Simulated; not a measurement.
## Polymorphs of Zr₂Cl

Level of theory: DFT PBE, scalar-relativistic, plane waves, PAW. Settings: cutoff 420 eV, Γ-centred meshes spaced at most about 0.3 Å⁻¹, and about 0.25 Å⁻¹ or finer for metals (2π included), Gaussian smearing. No spin polarisation.

The zero of energy is the elements' standard structures at the same level (Cl₂ as a molecule); no fitted shifts are applied.

Temperature and zero-point effects are left out. Larger cells and other orderings weren't all tried, so the list isn't exhaustive. No dispersion correction is applied, so the spacing and binding between layers, chains or molecules are poorly described (Pmma), and this can change margins and order among such cells. In R3m, P-3m1 an odd number of electrons in the primitive cell allows no gap without spin; a larger cell or a magnetic state could open one. A magnetic state wasn't ruled out in cells without spin, among them R3m, P-3m1.

Invented guesses were relaxed alike, and ends that match in structure were merged. ΔE counts from the first row. Coordination counts Cl atoms around Zr (those within 1.25 times the shortest such distance or 1.15 times the sum of covalent radii). The ends were matched against large subsets of the Crystallography Open Database and the Materials Project, so a missing match doesn't prove that a structure is unreported.

```csv
#,reached from,type and space group,atoms,Å³/atom,coordination,ΔE (meV/atom),gap on mesh (eV),in databases
1,2H molybdenite type (P6_3/mmc),"anti-2H molybdenite, P6_3/mmc (No. 194)",6,20.4,Zr 3,0,0.00,no match
2,3R molybdenite type (R3m),"anti-3R molybdenite, R3m (No. 160)",3,20.6,Zr 3,32,0.00,no match
3,random cell with space group Pmma,Pmma (No. 51),6,33.6,Zr 1,429,0.00,no match
4,YCd2 type (P-3m1),P-3m1 (No. 164),3,21.5,Zr 3,637,0.00,no match
5,random cell,"anti-beta-cristobalite, Fd-3m (No. 227)",6,54.1,Zr 2,2200,0.00,no match
```

The lowest: Space group P6_3/mmc (No. 194), hexagonal, a = 3.289 Å, c = 13.088 Å. Zr is surrounded by 3 Cl at 2.78 Å and 9 Zr at 3.13–3.29 Å; Cl has 6 Zr at 2.78 Å and 6 Cl at 3.29 Å. Its energy over the elements is −0.63 eV/atom. A negative formation energy is needed for stability but isn't enough: competing phases decide. An observed structure of this formula, if there is one, may be missing.

```yaml
crystal:
  lattice:
    - [3.28866, 0.00000, 0.00000]
    - [-1.64433, 2.84807, 0.00000]
    - [0.00000, 0.00000, 13.08834]
  atoms:
    - { symbol: Zr, position: [0.33333, 0.66667, 0.59496] }
    - { symbol: Zr, position: [0.66667, 0.33333, 0.09496] }
    - { symbol: Zr, position: [0.33333, 0.66667, 0.90504] }
    - { symbol: Zr, position: [0.66667, 0.33333, 0.40504] }
    - { symbol: Cl, position: [0.33333, 0.66667, 0.25000] }
    - { symbol: Cl, position: [0.66667, 0.33333, 0.75000] }
```

The second: Space group R3m (No. 160), trigonal, a = 3.308 Å, c = 19.583 Å. Around Zr on its first site lie 3 Cl at 2.77 Å, 3 Zr at 3.10 Å and 6 Zr at 3.31 Å; Zr on its second site is surrounded by 3 Cl at 2.82 Å, 3 Zr at 3.10 Å and 6 Zr at 3.31 Å; Cl has 6 Zr at 2.77–2.82 Å and 6 Cl at 3.31 Å. Counting Cl atoms around Zr, the first and the second both have Zr 3. Cells relaxed within their symmetry can be saddle points.

```cif
data_structure
_symmetry_space_group_name_H-M 'P 1'
_symmetry_Int_Tables_number 1
_cell_length_a 6.8012
_cell_length_b 6.8012
_cell_length_c 6.8012
_cell_angle_alpha 28.148
_cell_angle_beta 28.148
_cell_angle_gamma 28.148
_cell_volume 61.85
loop_
_atom_site_label
_atom_site_type_symbol
_atom_site_fract_x
_atom_site_fract_y
_atom_site_fract_z
_atom_site_occupancy
Zr1 Zr 0.22978 0.22978 0.22978 1
Zr2 Zr 0.43816 0.43816 0.43816 1
Cl1 Cl 0.99877 0.99877 0.99877 1
```

Some structure types and database cells were kept out of the candidates from the start, so a known form may be missing.
